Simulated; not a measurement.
# Two states of FeAgS2

```
CELL_PARAMETERS angstrom
0.11467 5.31811 -0.03217
5.56064 0.11467 0.01134
2.82634 2.74848 -5.17148
ATOMIC_POSITIONS crystal
Ag 0.96809 0.99787 0.01320
Ag 0.76165 0.26471 0.48914
Fe 0.51448 0.49276 0.98332
Fe 0.27646 0.75279 0.47418
S 0.32831 0.42758 0.77680
S 0.58624 0.12866 0.24732
S 0.86779 0.87055 0.74389
S 0.17351 0.59617 0.26772
```

Single point with PBE, with on-site exact exchange 0.24 on Fe d (all-electron-ortho-atomic projectors). Cutoff 420 eV, PAW datasets, 4×4×4 Γ-centred k mesh, fermi-dirac filling (width 0.0438 eV). The cell carries a charge of -2 e on a uniform background.

State A: Fe3 up, Fe4 down (collinear spin). State B: Fe3 up, Fe4 up (collinear spin).

Q: Which state is lower, and how do they differ?

A: State A is lower by 45.5 meV an atom at zero smearing.

| state | free energy (meV/atom) | largest moment in a small sphere (μB) | net moment (μB/cell) | gap on mesh (eV) | pressure (GPa) | largest force (eV/Å) |
| --- | --- | --- | --- | --- | --- | --- |
| A | 0.0 | 3.05 | 0.00 | 1.49 | n/a | 2.15 |
| B | 45.5 | 3.17 | 8.00 | 0.48 | n/a | 2.43 |

Origin: a strained cell with displaced atoms, so it need not be a known compound. Caveats: atoms or cell far from equilibrium; charged cell with a uniform background; gaps of Fe, Co and Ni magnets come out low on these datasets.

Of two timed runs behind this (inputs of 8 atoms), the shorter took 88 s of wall time and the longer 2.2 min, on one thread (processor not recorded). Launch command: `dft run input.yaml --threads 1 --pin off --max-ram 2560MiB --backend cpu --events-out ev --progress --plain --runs-dir out`. The program was a development build.
